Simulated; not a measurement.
Equation of state of cobalt, fcc

Level of theory: DFT, BLYP, plane waves (420 eV) with PAW, scalar-relativistic. The PAW files were generated under PBE, with cores re-solved for the functional.

The cell is scaled uniformly from the relaxed one, with fractional coordinates and shape fixed. Energies are extrapolated to zero smearing, pressures are those at the given smearing. Magnetic state: spin not included. It is not the lowest magnetic state of this structure.

```
V (Å³/atom)  E − E₀ (meV/atom)  P (GPa)
      9.505              129.6    38.18
      9.937               51.1    22.41
     10.369               10.6     9.92
     10.801                0.1     0.03
     11.233               13.4    -7.80
     11.665               45.5   -13.99
     12.097               92.5   -18.86
```

**Question.** Fit a third-order Birch-Murnaghan equation.

**Answer.** V₀ = 10.76 Å³/atom, B₀ = 223 GPa, B₀′ = 4.8.

Cost: 7 timed runs behind this (BLYP equation of state) needed 1.3 to 2.4 s of wall time each (median 1.6 s), on 2 threads (processor not recorded). The program was a development build.
